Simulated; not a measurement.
Ribbons are cut from the relaxed HfS2 monolayer (P-3m1, bond 2.53 Å, gap on the mesh 1.12 eV); N counts dimer lines (armchair) or zigzag chains, and the edge energy is per length, the mean of both edges over the sheet.

Computed with DFT PBEsol, scalar-relativistic, plane waves, PAW.

Cutoff 420 eV, Gaussian smearing of 0.05 eV, energies at zero smearing, symmetry of each start kept, no spin polarisation.

```json
{"start": "zigzag, N = 3", "atoms": "9", "k mesh": "1×1×15", "edge energy (eV/Å)": "0.261", "period (Å)": "3.537", "gap on the mesh (eV)": "1.22", "highest filled level or Fermi level under vacuum (eV)": "6.52"}
{"start": "armchair, N = 5", "atoms": "15", "k mesh": "1×1×6", "edge energy (eV/Å)": "0.361", "period (Å)": "6.260", "gap on the mesh (eV)": "1.08", "highest filled level or Fermi level under vacuum (eV)": "-"}
```

Spin-orbit coupling is left out, which matters for the bands of heavy elements. An odd mesh misses points on the zone edge, so a gap read on it can be too wide.

Edges run without spin may have a lower magnetic state.

Cost: 2 runs of about 12 core-minutes in all, on Intel Xeon Platinum 8124M (Skylake/Cascade Lake) (shared hosts).